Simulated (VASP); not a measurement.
# MgF2 in VASP 6.6.1, single-point calculation

INCAR

```
LCHARG = .FALSE.
GGA = PE
ISIF = 2
LREAL = .FALSE.
ALGO = Normal
LWAVE = .FALSE.
NSW = 0
ENCUT = 520
IBRION = -1
LASPH = .TRUE.
NELM = 61
ISMEAR = -1
SIGMA = 0.02
PREC = Accurate
NBANDS = 15
EDIFF = 1E-7
```

KPOINTS

```
KPOINTS created by Atomic Simulation Environment
0
Gamma
10 10 10
0 0 0
```

POSCAR

```
Mg F
 1.0000000000000000
    -0.0000000000000000    2.4613375093238576    2.4613375093238576
     2.4613375093238576    0.0000000000000000    2.4613375093238576
     2.4613375093238576    2.4613375093238576    0.0000000000000000
 Mg  F
   1   2
Cartesian
 -0.0000000000000000  0.0000000000000000  0.0000000000000000
  1.2306687546619288  1.2306687546619288  1.2306687546619288
  3.6920062639857858  3.6920062639857858  3.6920062639857858
```

The recommended PBE PAW datasets give the neutral cell 16 valence electrons.

Command

```
mpirun -np 1 vasp_std
```

Problem. Predict the outcome of this run.

Solution. It converged. Results: gap between bands v and c on the k mesh 6.45 eV; least direct gap on the k mesh 7.13 eV; pressure 4.4 GPa. Band v is the last that the valence electrons fill when counted band by band, and c is the next.

OSZICAR

```
N       E                     dE             d eps       ncg     rms          rms(c)
DAV:   1     0.583463804799E+02    0.58346E+02   -0.93268E+03  1578   0.101E+03
DAV:   2    -0.147013328394E+02   -0.73048E+02   -0.69830E+02  1823   0.226E+02
DAV:   3    -0.166323844068E+02   -0.19311E+01   -0.19286E+01  1634   0.339E+01
DAV:   4    -0.166388112649E+02   -0.64269E-02   -0.64267E-02  1858   0.228E+00
DAV:   5    -0.166388376106E+02   -0.26346E-04   -0.26346E-04  1641   0.141E-01    0.709E+00
DAV:   6    -0.152697682637E+02    0.13691E+01   -0.31393E+00  1690   0.169E+01    0.202E+00
DAV:   7    -0.152618640021E+02    0.79043E-02   -0.55642E-02  1557   0.189E+00    0.132E+00
DAV:   8    -0.152678647178E+02   -0.60007E-02   -0.28194E-02  1515   0.196E+00    0.198E-01
DAV:   9    -0.152678868562E+02   -0.22138E-04   -0.16467E-03  1809   0.381E-01    0.644E-02
DAV:  10    -0.152681796499E+02   -0.29279E-03   -0.25588E-04  1578   0.138E-01    0.183E-02
DAV:  11    -0.152681800167E+02   -0.36680E-06   -0.14215E-05  1732   0.371E-02    0.416E-03
DAV:  12    -0.152681806826E+02   -0.66593E-06   -0.13254E-06  1571   0.103E-02    0.103E-03
DAV:  13    -0.152681806378E+02    0.44814E-07   -0.11035E-07  1416   0.323E-03
   1 F= -.15268181E+02 E0= -.15268181E+02  d E =-.129949E-12
```

Standard output (part)

```
POSCAR found type information on POSCAR MgF
 POSCAR found :  2 types and       3 ions
 LDA part: xc-table for (Slater+PW92), standard interpolation
 POSCAR, INCAR and KPOINTS ok, starting setup
 WAVECAR not read
 entering main loop
```

On sound settings PBE gives a gap of 6.45 eV on its mesh and a pressure of 4.4 GPa for the intended cell.

The VASP run behind this (3 atoms in its input) needed 22 s (wall time) on one MPI rank of Intel Xeon Platinum 8488C. The host was shared, so the time is rough.
